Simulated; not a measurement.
Recipe of this trial structure of MgCd₄S₃: species swapped into a database cell of RbCd4As3 (R-3m, No. 166), with Mg on the Rb sites and S on the As sites. The dimensions are guesses.

```cif
data_structure
_symmetry_space_group_name_H-M 'P 1'
_symmetry_Int_Tables_number 1
_cell_length_a 12.0301
_cell_length_b 12.0301
_cell_length_c 12.0301
_cell_angle_alpha 20.486
_cell_angle_beta 20.486
_cell_angle_gamma 20.486
_cell_volume 186.64
loop_
_atom_site_label
_atom_site_type_symbol
_atom_site_fract_x
_atom_site_fract_y
_atom_site_fract_z
_atom_site_occupancy
Mg1 Mg 0.50000 0.50000 0.50000 1
Cd1 Cd 0.08647 0.08647 0.08647 1
Cd2 Cd 0.91353 0.91353 0.91353 1
Cd3 Cd 0.30242 0.30242 0.30242 1
Cd4 Cd 0.69758 0.69758 0.69758 1
S1 S 0.23100 0.23100 0.23100 1
S2 S 0.76900 0.76900 0.76900 1
S3 S 0.00000 0.00000 0.00000 1
```

Level of theory: DFT PBE, scalar-relativistic, plane waves, PAW. Cutoff 420 eV, Gaussian smearing, Γ-centred meshes. Cell and atoms relax first on a coarse mesh, the cell is then made exact in the group found at 0.06 to 0.08 Å, and last on a converged mesh; the steps can't lower the symmetry of their start. No spin polarisation.

A guess keeps its type if space group and coordination stay and the shape of the cell changes little (axis ratios within about 15 %, angles within 6°); the volume may change.

Q: Does it keep its structure type, or change into something else?

A: It doesn't keep its type. The symmetry stays R-3m (No. 166). The volume per atom shrinks by 7.0 %, from 23.3 to 21.7 Å³. The shortest distance goes from 2.52 Å (Cd–S) to 2.62 Å (Mg–S). The ratio c/a of the conventional cell changes by a factor of 1.37. Counting neighbours within 15 % of an atom's shortest distance, the start has Cd 3/4, Mg 12, S 4/8 and the end Cd 6, Mg 6, S 6. In detail, at the end Mg has 6 S at 2.62 Å; around Cd on its first site lie 3 S at 2.76 Å and 3 Cd at 3.13 Å; around S on a site of symmetry 3m lie 3 Mg at 2.62 Å and 3 Cd at 2.76 Å; 2 more sites not described.

```
CELL_PARAMETERS angstrom
1.87827 1.08442 14.20098
-1.87827 1.08442 14.20098
0.00000 -2.16884 14.20098
ATOMIC_POSITIONS crystal
Mg 0.50000 0.50000 0.50000
Cd 0.09213 0.09213 0.09213
Cd 0.90787 0.90787 0.90787
Cd 0.29422 0.29422 0.29422
Cd 0.70578 0.70578 0.70578
S 0.20123 0.20123 0.20123
S 0.79877 0.79877 0.79877
S 0.00000 0.00000 0.00000
```

The last run used a 12×12×12 mesh for its 8-atom cell and Gaussian smearing of 0.10 eV. A structure relaxed within its symmetry needn't be a true minimum. Another cell of the same search, in P-3m1, lies 93 meV/atom lower, so this cell isn't the stable form at this level.

In counts of neighbours, a slash parts the counts of unlike sites.

Cost: 3 of the runs behind this (PBE cell relaxation; inputs of 8 atoms) needed 93 s to 8.5 min of wall time each, on one thread of Intel Xeon Platinum 8259CL (Skylake/Cascade Lake). Launch command: `dft run input.yaml --threads 1 --pin off --max-ram 2560MiB --backend cpu --events-out ev --progress --plain --runs-dir out`. The hosts were shared, so the times are rough. The program was a development build.
